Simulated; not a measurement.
# Nickel, fcc under LDA: testing the plane-wave cutoff

Aim: find which plane-wave cutoff is enough for energy and pressure. The geometry was relaxed under LDA beforehand and stays fixed; 9 values are run, from 150 to 800 eV. Wanted are the values from which on the energy stays within 10 and 1 meV/atom, and the pressure within 0.5 GPa, of the last run. Within the series other settings stay, but some runs also write fields, which adds to their time. Spin polarisation is left out.

Computed with an electronic-structure code (DFT LDA, plane waves with PAW, scalar-relativistic, unless a step says otherwise).

## 1. The structure to begin with

Symmetry: Fm-3m, No. 225, cubic system. The conventional cell has a = 3.421 Å, b = 3.421 Å, c = 3.421 Å, α = 90.00°, β = 90.00°, γ = 90.00°. Ni (site symmetry m-3m) is surrounded by 12 Ni at 2.42 Å.

As a file:

```
Ni
1.0
     0.00000    1.71044    1.71044
     1.71044    0.00000    1.71044
     1.71044    1.71044    0.00000
Ni
1
Direct
  0.00000 0.00000 0.00000
```

## 2. A run at the usual settings, for scale

File input.yaml:

```yaml
crystal:
  lattice:
    - [0.0, 1.7104399105, 1.7104399105]
    - [1.7104399105, 0.0, 1.7104399105]
    - [1.7104399105, 1.7104399105, 0.0]
  atoms:
    - { symbol: Ni, position: [0.0, 0.0, 0.0] }
hamiltonian:
  xc: lda
  pseudopotentials:
    kind: paw
    paw:
      Ni: "pseudopotentials/Ni.paw"
basis:
  ecutwfc: 420
  fft_grid_basis: typed
kpoints:
  mp_grid: { grid: [26, 26, 26], shift: [0, 0, 0] }
magnetization:
  spin_polarized: false
scf:
  occupations: { method: fermi_dirac, width: 0.1 }
  lower_state_search: "off"
output:
  stress: true
```

On the command line:

```bash
dft run input.yaml --threads 2 --pin off --max-ram 5120MiB --backend cpu --events-out ev --progress --plain --runs-dir out
```

## 3. With a cutoff of 150 eV

The run at 150 eV.

input.yaml: that of step 2 with these lines changed.

```diff
@@ -14,6 +14,6 @@
 basis:
-  ecutwfc: 420
+  ecutwfc: 150
   fft_grid_basis: typed
 kpoints:
-  mp_grid: { grid: [26, 26, 26], shift: [0, 0, 0] }
+  mp_grid: { grid: [16, 16, 16], shift: [0, 0, 0] }
 magnetization:
```

## 4. With a cutoff of 200 eV

The run at 200 eV.

input.yaml: that of step 3 with these lines changed.

```diff
@@ -14,3 +14,3 @@
 basis:
-  ecutwfc: 150
+  ecutwfc: 200
   fft_grid_basis: typed
```

## 5. With a cutoff of 250 eV

The run at 250 eV.

input.yaml: that of step 4 with these lines changed.

```diff
@@ -14,3 +14,3 @@
 basis:
-  ecutwfc: 200
+  ecutwfc: 250
   fft_grid_basis: typed
@@ -25 +25,5 @@
   stress: true
+  write_density: true
+  write_potential: true
+  elf: true
+  volumetric_format: npy
```

## 6. With a cutoff of 300 eV

The run at 300 eV.

input.yaml: that of step 5 with these lines changed.

```diff
@@ -14,3 +14,3 @@
 basis:
-  ecutwfc: 250
+  ecutwfc: 300
   fft_grid_basis: typed
@@ -25,5 +25 @@
   stress: true
-  write_density: true
-  write_potential: true
-  elf: true
-  volumetric_format: npy
```

## 7. With a cutoff of 350 eV

The run at 350 eV.

input.yaml: that of step 6 with these lines changed.

```diff
@@ -14,3 +14,3 @@
 basis:
-  ecutwfc: 300
+  ecutwfc: 350
   fft_grid_basis: typed
```

## 8. With a cutoff of 420 eV

The run at 420 eV.

input.yaml: that of step 7 with these lines changed.

```diff
@@ -14,3 +14,3 @@
 basis:
-  ecutwfc: 350
+  ecutwfc: 420
   fft_grid_basis: typed
@@ -25 +25,5 @@
   stress: true
+  write_density: true
+  write_potential: true
+  elf: true
+  volumetric_format: npy
```

## 9. With a cutoff of 500 eV

The run at 500 eV.

input.yaml: that of step 8 with these lines changed.

```diff
@@ -14,3 +14,3 @@
 basis:
-  ecutwfc: 420
+  ecutwfc: 500
   fft_grid_basis: typed
```

## 10. With a cutoff of 600 eV

The run at 600 eV.

input.yaml: that of step 9 with these lines changed.

```diff
@@ -14,3 +14,3 @@
 basis:
-  ecutwfc: 500
+  ecutwfc: 600
   fft_grid_basis: typed
```

## 11. With a cutoff of 800 eV

The run at 800 eV.

input.yaml: that of step 10 with these lines changed.

```diff
@@ -14,3 +14,3 @@
 basis:
-  ecutwfc: 600
+  ecutwfc: 800
   fft_grid_basis: typed
```

(Steps that only read results are left out.)

Q: Predict the outcome of this session.

**Answer**, as computed:

| quantity | value |
| --- | --- |
| E(σ → 0) stays within 10 meV/atom of 800 eV | from 420 eV on |
| E(σ → 0) stays within 1 meV/atom | not reached before 800 eV |
| pressure stays within 0.5 GPa | from 350 eV on |
| pressure at 800 eV | 0.09 GPa |
| CPU time, dearest over cheapest | 4.1 |
| run at the usual settings (mesh 26×26×26 against the series' 16×16×16, 420 eV) | +0.7 meV/atom from 800 eV, 0.06 GPa |

In words: The far end, 150 eV, lies +90211 meV/atom and +387.5 GPa from the yardstick. The energy falls at each step up in cutoff, as the variational principle asks. The total energy has not settled to 1 meV/atom before the last cutoff. The cell taken over is 9 % smaller than the measured one (10.94 Å³/atom, COD), which weighs on all values here.

Real Ni is ferromagnetic; without spin these runs don't describe its ground state.
